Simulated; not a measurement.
## What a trial cell of Cd₃F relaxes into

The calculation used an electronic-structure code, DFT PBE, scalar-relativistic, plane waves, PAW. Cutoff 420 eV, Γ-centred k mesh, Gaussian smearing, no spin polarisation in the final step.

The start puts Cd₃F on the anti-BiF3 (D0_3) structure type (Fm-3m, No. 225), with F in place of Bi, Cd in place of F, at a guessed volume.

```xyz
4
Lattice="0.0000 3.6074 3.6074 3.6074 0.0000 3.6074 3.6074 3.6074 0.0000" Properties=species:S:1:pos:R:3 pbc="T T T"
Cd    3.6074    3.6074    3.6074
Cd    1.8037    1.8037    1.8037
Cd    5.4112    5.4112    5.4112
F     0.0000    0.0000    0.0000
```

Cell and atoms relax at zero pressure; the relaxation can't lower the symmetry of the start.

Energies over the elements count from the elements' standard structures at the same level (F₂ as a molecule), with no empirical corrections.

Q: Describe the relaxed structure.

A: It keeps Fm-3m (No. 225). The result has the BiF3 (D0_3) structure. Conventional cell: a = 6.920 Å. Cd on Wyckoff site b (1 atom of the primitive cell) has 8 Cd at 3.00 Å and 6 F at 3.46 Å; around Cd on Wyckoff site c (2 atoms of the primitive cell) lie 4 Cd at 3.00 Å, 4 F at 3.00 Å and 6 Cd at 3.46 Å; F is coordinated by 8 Cd at 3.00 Å and 6 Cd at 3.46 Å.

```xyz
4
Lattice="0.0000 3.4600 3.4600 3.4600 0.0000 3.4600 3.4600 3.4600 0.0000" Properties=species:S:1:pos:R:3 pbc="T T T"
Cd    3.4600    3.4600    3.4600
Cd    1.7300    1.7300    1.7300
Cd    5.1900    5.1900    5.1900
F     0.0000    0.0000    0.0000
```

Q: What are its volume, energy, density and gap?

A: The volume per atom is 20.71 Å³, the density is 7.14 g/cm³ and the energy over the elements is -0.51 eV/atom. The gap on the 12×12×12 mesh is 0 eV (a metal).

The final run used a 12×12×12 mesh on its 4-atom cell and 0.10 eV smearing. The k mesh leaves about 4 meV/atom of noise in metals. Symmetry constrained the relaxation, so the result can be a saddle point.

Cost: 3 runs of about 2 core-minutes in all, on Arm Neoverse V2 (shared hosts).